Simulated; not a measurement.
# LaP: the cell at several levels of theory

One table from this session's results is given with a row withheld; the runs are named, their logs left out.

The runs shown are made with an electronic-structure code. PAW datasets, plane waves, zero pressure. Spin-unpolarised throughout; all numbers are computed.

## The structure to begin with

This is the cell as the run starts from it, not yet at rest; its lengths are not the crystal's.

The symmetry is Fm-3m (No. 225, cubic); conventional cell a = 6.510 Å, 34.48 Å³ an atom. Around La lie 6 P at 3.25 Å; around P lie 6 La at 3.25 Å.

As a file:

```cif
data_structure
_symmetry_space_group_name_H-M 'Fm-3m'
_symmetry_Int_Tables_number 225
_cell_length_a 6.5097
_cell_length_b 6.5097
_cell_length_c 6.5097
_cell_angle_alpha 90.000
_cell_angle_beta 90.000
_cell_angle_gamma 90.000
_cell_volume 275.85
loop_
_atom_site_label
_atom_site_type_symbol
_atom_site_symmetry_multiplicity
_atom_site_Wyckoff_symbol
_atom_site_fract_x
_atom_site_fract_y
_atom_site_fract_z
_atom_site_occupancy
La1 La 4 a 0.00000 0.00000 0.00000 1
P1 P 4 b 0.50000 0.00000 0.00000 1
```

Set-up of the first run:

The input, input.yaml:

```yaml
crystal:
  lattice:
    - [0.0, 3.254833, 3.254833]
    - [3.254833, 0.0, 3.254833]
    - [3.254833, 3.254833, 0.0]
  atoms:
    - { symbol: La, position: [0.0, 0.0, 0.0] }
    - { symbol: P, position: [0.5, 0.5, 0.5] }
kpoints:
  mp_grid: { grid: [6, 6, 6] }
hamiltonian:
  xc: pbe
scf:
  occupations: { method: fermi_dirac, width: 0.02 }
relax:
  f_tol: 0.005
  cell: {}
```

Command:

```sh
dft run input.yaml --threads 4 --pin off --max-ram 7372MiB --backend cpu --events-out ev --progress --plain --runs-dir out
```

Among the steps run: Relaxation with PBE; Relaxing with r2SCAN; Relaxation with PBEsol; Relaxation with LDA; Relaxing with HSE06.

One of the session's tables, all rows but one given; the rest of the session is left out.

It belongs to the step «The cells side by side». 

| level | a (Å) | volume (Å³/atom) |
| --- | --- | --- |
| PBE | 6.054 | 27.741 |
| r2SCAN | ? | ? |
| PBEsol | 5.983 | 26.765 |
| LDA | 5.943 | 26.239 |
| HSE06 | 6.061 | 27.827 |

**Question.** Estimate the row for r2SCAN.

As computed: a (Å): 6.075; volume (Å³/atom): 28.024. In the column «a (Å)» it is the highest.

The volume runs from LDA (least) to r2SCAN (most), a spread of 6.8 %, or 2.2 % in length if all axes shared it alike. LDA's volume lies 5.4 % below PBE's. The meshes differ: PBE 6×6×6, r2SCAN 6×6×6, PBEsol 6×6×6, LDA 6×6×6, HSE06 4×4×4.

Wall-clock times with 2 atoms in the input: LDA relaxation, 1.6 s; PBEsol relaxation, 1.7 s; PBE relaxation, 2.4 s; r2SCAN relaxation, 3.6 s; HSE06 relaxation, 23 s. They ran on 4 threads of Arm Neoverse V1. Each time covers all that its run computed. The hosts were shared, so the times are rough. The program was a development build.
